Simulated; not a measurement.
Method: DFT PBE, scalar-relativistic, plane waves, PAW. Settings: cutoff 420 eV, Γ-centred meshes spaced at most about 0.3 Å⁻¹, and about 0.25 Å⁻¹ or finer for metals (2π included), Gaussian smearing. No spin polarisation.

Temperature and zero-point effects are left out.

Question: Order these relaxed structures of Be4ZnTe by energy, lowest first, with the energy over the lowest of them.
A.

Space group Cmmm (No. 65). a = 4.305 Å, b = 10.920 Å, c = 3.777 Å, α = 90.00°, β = 90.00°, γ = 90.00°
```csv
atom,site,symmetry,x,y,z
Be,4i,m2m,0.0000,0.2357,0.0000
Be,4f,..2/m,0.7500,0.2500,0.5000
Zn,2c,mmm,0.5000,0.0000,0.5000
Te,2a,mmm,0.0000,0.0000,0.0000
```

B.

Space group Cm (No. 8). a = 6.501 Å, b = 3.709 Å, c = 7.278 Å, α = 90.00°, β = 93.77°, γ = 90.00°
```json
{"atom": "Be", "site": "2a", "symmetry": "m", "x": "0.4035", "y": "0.0000", "z": "0.4532"}
{"atom": "Be", "site": "2a", "symmetry": "m", "x": "0.1870", "y": "0.0000", "z": "0.1660"}
{"atom": "Be", "site": "2a", "symmetry": "m", "x": "0.0792", "y": "0.0000", "z": "0.4552"}
{"atom": "Be", "site": "2a", "symmetry": "m", "x": "0.2315", "y": "0.5000", "z": "0.3533"}
{"atom": "Zn", "site": "2a", "symmetry": "m", "x": "0.2573", "y": "0.5000", "z": "0.6510"}
{"atom": "Te", "site": "2a", "symmetry": "m", "x": "0.3442", "y": "0.5000", "z": "0.0113"}
```

C.

Space group F-43m (No. 216). a = 6.752 Å, b = 6.752 Å, c = 6.752 Å, α = 90.00°, β = 90.00°, γ = 90.00°
| atom | site | symmetry | x | y | z |
| --- | --- | --- | --- | --- | --- |
| Be | 16e | .3m | 0.6286 | 0.1286 | 0.1286 |
| Zn | 4a | -43m | 0.0000 | 0.0000 | 0.0000 |
| Te | 4c | -43m | 0.2500 | 0.2500 | 0.2500 |

Answer: B (0 meV/atom), A (197 meV/atom), C (407 meV/atom). Counting Be or Zn atoms around Te (for each partner element, those within 1.25 times its shortest distance or 1.15 times the sum of covalent radii, where it is the nearest in units of that sum or under 1.3): B has Te 5; A has Te 6; C has Te 16. Origin: A and C, invented; B, invented, then shaken at random and relaxed again. Even the lowest of the cells shown lies +0.13 eV/atom against the elements.

Spin–orbit coupling, which can matter for Te, is left out. Cells relaxed within their symmetry can be saddle points. Some candidate types were left out of the draw beforehand, so a known form may be missing.
